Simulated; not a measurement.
# Thickness series of a Cu/BN/Cu junction, part 2 of 6

How fast does the current through Cu/BN/Cu fall with each added layer? Both electrodes are Cu fcc(111); the barrier is BN zinc blende(111) (whole bilayers). In the first transport cell, after relaxation, the nearest pair of electrode and barrier is Cu–N at 1.99 Å, along the normal, at the lower face and Cu–B at 2.50 Å, at a slant, at the upper one. All share a net of side 2.567 Å, which strains the lower electrode by +0.0 % and the barrier by +0.0 %, against typed lattice constants near PBE's. The first steps treat the bulk electrodes alone.

PBE DFT, plane waves, PAW files (the session's first sound run).

So far. Step 2 (Layer spacing of the electrode): Little changed from the start: no atom moved by 0.005 Å and no cell edge by 0.1 %.

## 3. Relaxation

System of this step: Cu/BN/Cu. The cell holds 16 atoms: 8 Cu, 4 N and 4 B. Its edges and angles: a = 2.567 Å, b = 2.567 Å, c = 39.104 Å, α = 90.0°, β = 90.0°, γ = 120.0°. Vacuum lies along c.

Tunnelling depends exponentially on distance, so the interfaces are relaxed first. A short slab in vacuum serves: only the barrier and the layers next to it are taken over, and later cells can add or drop layers in the barrier's middle. The dipole correction removes the field that unlike faces would set up across the vacuum.

File input.yaml:

```yaml
crystal:
  lattice:
    - [2.567, 0.0, 0.0]
    - [-1.2835, 2.2230872115, 0.0]
    - [0.0, 0.0, 39.1042999441]
  atoms:
    - { symbol: Cu, position: [0.0, 0.0, 0.2045810822] }
    - { symbol: Cu, position: [0.33333333, 0.66666667, 0.2581727794] }
    - { symbol: Cu, position: [0.66666667, 0.33333333, 0.3117644767] }
    - { symbol: Cu, position: [0.0, 0.0, 0.365356174] }
    - { symbol: "N", position: [0.0, 0.0, 0.4185472554] }
    - { symbol: B, position: [0.33333333, 0.66666667, 0.4319451797] }
    - { symbol: "N", position: [0.33333333, 0.66666667, 0.4721389526] }
    - { symbol: B, position: [0.66666667, 0.33333333, 0.485536877] }
    - { symbol: "N", position: [0.66666667, 0.33333333, 0.5257306499] }
    - { symbol: B, position: [0.0, 0.0, 0.5391285742] }
    - { symbol: "N", position: [0.0, 0.0, 0.5793223472] }
    - { symbol: B, position: [0.33333333, 0.66666667, 0.5927202715] }
    - { symbol: Cu, position: [0.66666667, 0.33333333, 0.634643826] }
    - { symbol: Cu, position: [0.0, 0.0, 0.6882355233] }
    - { symbol: Cu, position: [0.33333333, 0.66666667, 0.7418272206] }
    - { symbol: Cu, position: [0.66666667, 0.33333333, 0.7954189178] }
kpoints:
  mp_grid: { grid: [12, 12, 1] }
scf:
  occupations: { method: fermi_dirac, width: 0.1 }
  max_iter: 150
hamiltonian:
  xc: pbe
efield:
  axis: 3
  dipole_correction: true
relax:
  f_tol: 0.04
  max_steps: 60
output:
  forces: true
```

Launch:

```console
> dft run input.yaml --threads 4 --pin off --max-ram 12288MiB --backend cpu --events-out ev --progress --plain --runs-dir out
```

Numbers of over 12 decimals in the logs are rounded to 6 here.

Output:

```text
[...]
Crystal: 16 atoms, lattice volume = 223.155 Å³
Basis set: ecut = 420 eV, 4445 PW (Γ), exchange–correlation on 36×36×540 points (8 copies of the dense FFT grid, shifted against one another)
Bands: 111, of which v1, the nominal top of the filled ones, is band 92 counted from 1 (91 counted from 0)
Symmetry: 6 space group operations
[...]
k-points: 19 of 144 (time reversal used)
[...]
SCF iter   1: F=—  HF=-55167.086944 eV  |F-HF|=—  |Δ(HF+E_count)|=         —  Δρ=1.47e-2  dr2=1.04e1  ethr=1.77e-3  p=0.003 e·Å  D=2.56e-3 V/Å  ΔV_dip=-0.10 eV  dr2_dipole=2.21e-1  V_vac-E_F(+/−)=4.93/5.04 eV  ⟨swp⟩=6.3  Hψ=8271  notcnv=0  defer=110
efield: sawtooth ramp at fractional position 0.9500 (placed from the atoms, in the widest stretch of the axis that holds none; the zero of the levels goes with the place), width 0.1000; the density the first Hamiltonian is built on has a dipole p = 0.003 e·Å; the dipole correction subtracts the counter field D = 2.56e-3 V/Å, which shifts the + side's vacuum level by -0.10 eV against the − side's; the planar-averaged density in the ramp window peaks in size at 7.3e-5 e/Å³
[...]
SCF iter   2: F=—  HF=-55167.021153 eV  |F-HF|=—  |Δ(HF+E_count)|=   6.58e-2  Δρ=2.17e-2  dr2=2.15e1  ethr=1.77e-3  p=0.001 e·Å  D=6.32e-4 V/Å  ΔV_dip=-0.02 eV  dr2_dipole=3.76e0  V_vac-E_F(+/−)=4.63/4.65 eV  ⟨swp⟩=2.5  Hψ=2709  notcnv=0  defer=176  recentre
[...]
SCF iter  12: F=-55166.719998 eV  HF=-55166.719999 eV  |F-HF|=8.35e-7  |Δ(HF+E_count)|=   1.08e-6  Δρ=1.65e-5  dr2=1.16e-6  ethr=2.17e-8  p=0.000 e·Å  D=1.51e-4 V/Å  ΔV_dip=-0.01 eV  dr2_dipole=8.58e-8  V_vac-E_F(+/−)=4.82/4.83 eV  ⟨swp⟩=3.1  Hψ=7343  notcnv=0
SCF 1 converged in 12 iterations: F = -55166.719998 eV  dr2 = 1.16e-6
[...]
relax step   1: F+E_penalty+E_count = -55166.71999827 eV  Δ(F+E_penalty+E_count) = +0.000e0 eV  max|allowed force component| = 2.023e0 eV/Å  Δτ_max = 0.0000 Å  (12 SCF iters, dr2 threshold 4.00e-5 eV, accepted)
[...]
SCF iter   1: F=—  HF=-55167.088612 eV  |F-HF|=—  |Δ(HF+E_count)|=         —  Δρ=1.29e-2  dr2=2.75e-1  ethr=1.52e-4  p=0.000 e·Å  D=1.51e-4 V/Å  ΔV_dip=-0.01 eV  dr2_dipole=7.32e-3  V_vac-E_F(+/−)=4.82/4.83 eV  ⟨swp⟩=1.7  Hψ=7565  notcnv=0  defer=176
efield: sawtooth ramp at fractional position 0.9500 (handed on by an earlier solve), width 0.1000; the density the first Hamiltonian is built on has a dipole p = 0.000 e·Å; the dipole correction subtracts the counter field D = 1.51e-4 V/Å, which shifts the + side's vacuum level by -0.01 eV against the − side's; the planar-averaged density in the ramp window peaks in size at 5.0e-5 e/Å³
[...]
SCF iter   2: F=—  HF=-55167.033394 eV  |F-HF|=—  |Δ(HF+E_count)|=   5.52e-2  Δρ=8.35e-3  dr2=1.42e-1  ethr=1.49e-4  p=0.005 e·Å  D=3.78e-3 V/Å  ΔV_dip=-0.15 eV  dr2_dipole=6.95e-2  V_vac-E_F(+/−)=4.75/4.90 eV  ⟨swp⟩=2.1  Hψ=3682  notcnv=0  defer=176
[...]
SCF iter   8: F=-55167.006766 eV  HF=-55167.006807 eV  |F-HF|=4.06e-5  |Δ(HF+E_count)|=   7.42e-8  Δρ=9.81e-5  dr2=3.88e-5  ethr=5.43e-8  p=0.000 e·Å  D=2.36e-4 V/Å  ΔV_dip=-0.01 eV  dr2_dipole=2.06e-6  V_vac-E_F(+/−)=4.81/4.82 eV  ⟨swp⟩=3.2  Hψ=7512  notcnv=0
SCF 2 converged in 8 iterations: F = -55167.006766 eV  dr2 = 3.88e-5
relax step   2: F+E_penalty+E_count = -55167.00676597 eV  Δ(F+E_penalty+E_count) = -2.868e-1 eV  max|allowed force component| = 1.191e0 eV/Å  Δτ_max = 0.0834 Å  (8 SCF iters, dr2 threshold 1.00e-4 eV, accepted)
SCF iter   1: F=—  HF=-55167.284871 eV  |F-HF|=—  |Δ(HF+E_count)|=         —  Δρ=1.51e-2  dr2=5.70e-1  ethr=2.05e-3  p=0.000 e·Å  D=2.36e-4 V/Å  ΔV_dip=-0.01 eV  dr2_dipole=1.45e-1  V_vac-E_F(+/−)=4.77/4.78 eV  ⟨swp⟩=5.6  Hψ=5658  notcnv=0  defer=100
[...]
SCF iter   8: F=-55167.154594 eV  HF=-55167.154641 eV  |F-HF|=4.78e-5  |Δ(HF+E_count)|=   7.05e-6  Δρ=7.23e-5  dr2=3.39e-5  ethr=4.82e-8  p=0.000 e·Å  D=1.93e-4 V/Å  ΔV_dip=-0.01 eV  dr2_dipole=2.10e-5  V_vac-E_F(+/−)=4.80/4.80 eV  ⟨swp⟩=3.3  Hψ=8161  notcnv=0
SCF 3 converged in 8 iterations: F = -55167.154594 eV  dr2 = 3.39e-5
relax step   3: F+E_penalty+E_count = -55167.15459353 eV  Δ(F+E_penalty+E_count) = -1.478e-1 eV  max|allowed force component| = 5.510e-1 eV/Å  Δτ_max = 0.1297 Å  (8 SCF iters, dr2 threshold 8.86e-5 eV, accepted)
[...]
relax step   4: F+E_penalty+E_count = -55167.17766734 eV  Δ(F+E_penalty+E_count) = -2.307e-2 eV  max|allowed force component| = 1.252e-1 eV/Å  Δτ_max = 0.0836 Å  (7 SCF iters, dr2 threshold 6.50e-5 eV, accepted)
[...]
relax step   5: F+E_penalty+E_count = -55167.17984887 eV  Δ(F+E_penalty+E_count) = -2.182e-3 eV  max|allowed force component| = 7.489e-2 eV/Å  Δτ_max = 0.0279 Å  (9 SCF iters, accepted)
SCF iter   1: F=—  HF=-55167.180420 eV  |F-HF|=—  |Δ(HF+E_count)|=         —  Δρ=5.55e-4  dr2=1.36e-3  ethr=2.14e-6  p=0.000 e·Å  D=2.73e-4 V/Å  ΔV_dip=-0.01 eV  dr2_dipole=3.28e-5  V_vac-E_F(+/−)=4.79/4.80 eV  ⟨swp⟩=2.6  Hψ=4051  notcnv=0  defer=174
[...]
SCF iter   9: F=-55167.180068 eV  HF=-55167.180068 eV  |F-HF|=2.83e-8  |Δ(HF+E_count)|=   4.30e-8  Δρ=1.80e-6  dr2=3.20e-8  ethr=5.43e-11  p=0.000 e·Å  D=2.96e-4 V/Å  ΔV_dip=-0.01 eV  dr2_dipole=1.11e-8  V_vac-E_F(+/−)=4.79/4.80 eV  ⟨swp⟩=3.1  Hψ=6740  notcnv=0
SCF 6 converged in 9 iterations: F = -55167.180068 eV  dr2 = 3.20e-8
relax step   6: F+E_penalty+E_count = -55167.18006779 eV  Δ(F+E_penalty+E_count) = -2.189e-4 eV  max|allowed force component| = 1.461e-2 eV/Å  Δτ_max = 0.0044 Å  (9 SCF iters, accepted)
SCF converged after 9 iterations
Free energy (F): -55167.180068 eV
[...]
Internal energy: -55167.046332 eV  (E = F + TS)
E sigma→0 (E₀):  -55167.113200 eV
Entropy (-TS):   -0.133735 eV (-8.358 meV/atom)
Fermi energy:    7.934580 eV
Dipole field:    D = 0.000430 V/Å  (p = 0.000530 e·Å, saw-weighted, corrected)
Work function:   Φ+ = 4.7893 eV   Φ− = 4.8061 eV
Levels:          The Fermi level and band energies are counted from a zero that moves with the ramp; work functions are not
[...]
--- Forces (eV/Å), atoms counted from 1 ---
  atom   1  Cu     0.00000000     0.00000000     0.00004894
  atom   2  Cu    -0.00000000     0.00000000     0.00144416
  atom   3  Cu     0.00000000    -0.00000000    -0.00251269
  atom   4  Cu    -0.00000000     0.00000000    -0.00393865
  atom   5  N      0.00000000    -0.00000000     0.01461227
  atom   6  B      0.00000000    -0.00000000    -0.01165449
  atom   7  N      0.00000000     0.00000000     0.00510654
  atom   8  B      0.00000000    -0.00000000    -0.00644925
  atom   9  N      0.00000000     0.00000000    -0.00136151
  atom  10  B      0.00000000    -0.00000000     0.01042119
  atom  11  N     -0.00000000     0.00000000    -0.01416267
  atom  12  B      0.00000000    -0.00000000     0.00844968
  atom  13  Cu    -0.00000000     0.00000000    -0.00086237
  atom  14  Cu    -0.00000000     0.00000000     0.00281917
  atom  15  Cu    -0.00000000    -0.00000000    -0.00160356
  atom  16  Cu    -0.00000000     0.00000000    -0.00026902
  max |Σ_I F_I| component: 8.78e-5 eV/Å
--- Relaxed structure (6 steps of the walk, 6 accepted, 0 SCFs on fresh bases) ---
  F+E_penalty+E_count = -55167.18006779 eV   max|allowed force component| = 1.461e-2 eV/Å
  atoms:
    - { symbol: Cu, position: [5.828483792481288e-19, 0, 0.205615] }
    - { symbol: Cu, position: [0.333333, 0.666667, 0.258493] }
    - { symbol: Cu, position: [0.666667, 0.333333, 0.311876] }
    - { symbol: Cu, position: [-3.503507447511419e-19, 0, 0.364735] }
    - { symbol: N, position: [-1.609269302101927e-18, 0, 0.415693] }
    - { symbol: B, position: [0.333333, 0.666667, 0.426943] }
    - { symbol: N, position: [0.333333, 0.666667, 0.469103] }
    - { symbol: B, position: [0.666667, 0.333333, 0.481398] }
    - { symbol: N, position: [0.666667, 0.333333, 0.522967] }
    - { symbol: B, position: [-2.1532523813968606e-18, 0, 0.535309] }
    - { symbol: N, position: [-1.2745488805621757e-18, 0, 0.577062] }
    - { symbol: B, position: [0.333333, 0.666667, 0.589557] }
    - { symbol: Cu, position: [0.666667, 0.333333, 0.641017] }
    - { symbol: Cu, position: [4.013811349164317e-18, 0, 0.695355] }
    - { symbol: Cu, position: [0.333333, 0.666667, 0.748427] }
    - { symbol: Cu, position: [0.666667, 0.333333, 0.801521] }
```

Run time: 60 s. Hardware: 4 threads of Arm Neoverse V2, shared host; peak memory 0.99 GiB.

Step by step:

```csv
step,energy less that of the first step (eV),largest force component (eV/Å)
1,0.0000,2.0230
2,-0.2868,1.1907
3,-0.4346,0.5510
4,-0.4577,0.1252
5,-0.4599,0.0749
6,-0.4601,0.0146
```

Forces are held to the 6 operations that the run works with; a distortion that breaks them can't arise in this run.

The atoms that moved most (Å):

```csv
atom,dx,dy,dz,length
Cu14,0.000,0.000,0.278,0.278
Cu15,0.000,0.000,0.258,0.258
Cu13,0.000,0.000,0.249,0.249
Cu16,0.000,0.000,0.239,0.239
B6,0.000,0.000,-0.196,0.196
B8,0.000,0.000,-0.162,0.162
B10,0.000,0.000,-0.149,0.149
B12,0.000,0.000,-0.124,0.124
```

This step gave:

- free energy: -55167.1801 eV
- Fermi energy: 7.935 eV
- work function, upper face: 4.789 eV
- work function, lower face: 4.806 eV
- dipole moment: 5.30e-4 e·Å
- dipole field: 4.30e-4 V/Å

The largest force component on a free atom ends at 0.015 eV/Å. The work functions of the outer faces are 4.81 and 4.79 eV.

[end of part 2 of 6]

[Logs are printed without paths, hosts, clocks, repeated set-up lines and the standing remarks that a program may print on its own settings, such as how far it seeks lower states.]

[Hosts, paths, dates, database ids (printed as entryN), source tags and the programs' standing remarks are cut or masked in the printed files.]
